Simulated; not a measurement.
The calculation used DFT PBE, scalar-relativistic, plane waves, PAW, and for the lanthanide a 4f-in-core norm-conserving potential. Each cell gets a short relaxation within its symmetry: 660 eV, a coarse mesh through Γ, smearing of 0.2 eV, at most 16 steps to 0.08 eV/Å and 0.8 GPa. No spin polarisation. Energies are free energies per atom, good to about 0.1 eV/atom between metallic cells, end volumes are rough, and groups of ends are read at 0.1 Å.

Two trial cells of NdMo, not yet relaxed:

A.

```
Nd Mo
1.0
     3.42373   -3.99425    0.00000
     3.42373    3.99425    0.00000
     0.00000    0.00000    3.30608
Nd Mo
2 2
Cartesian
  1.9173 0.0000 0.0000
  4.9302 0.0000 0.0000
  3.4237 -2.2368 1.6530
  3.4237 2.2368 1.6530
```

B.

```
Nd Mo
1.0
     0.00000    2.72687    3.29602
     2.48411    0.00000    3.29602
     2.48411    2.72687    0.00000
Nd Mo
1 1
Cartesian
  2.4841 2.7269 3.2960
  0.0000 0.0000 0.0000
```

Question: Which is lower as given, and which after relaxing?

Answer: As given, A is lower by 1.14 eV/atom. Relaxed, A is lower by 0.99 eV/atom, so the order holds. A goes from Cmmm at 22.6 Å³/atom to Cmmm at 25.1 Å³/atom and gains 0.42 eV/atom. B goes from Fmmm at 22.3 Å³/atom to Fm-3m at 25.6 Å³/atom and gains 0.57 eV/atom. The closest pair in A goes from Nd–Nd at 3.01 Å to Mo–Mo at 2.17 Å. The closest pair in B goes from Nd–Mo at 2.48 Å to Nd–Mo at 2.94 Å. At the end: counting all near atoms (those within 1.25 times the shortest distance at each site), A has Nd 13, Mo 1 and B has Nd 6, Mo 6. The lowest end among all the guesses of this search lies 0.15 eV/atom under the better of the two.

The lanthanide is trivalent by construction, without f bands, f moments or other valences.

Run times: of two of the runs behind this (PBE cell relaxation; inputs of 2 to 4 atoms), the shorter took 16 s of wall time and the longer 53 s, on one thread of Intel Xeon 6975P-C (Granite Rapids). Launch command: `dft run input.yaml --threads 1 --pin off --max-ram 2816MiB --backend cpu --events-out ev --progress --plain --runs-dir out`. The hosts were shared, so the times are rough. The program was a development build.
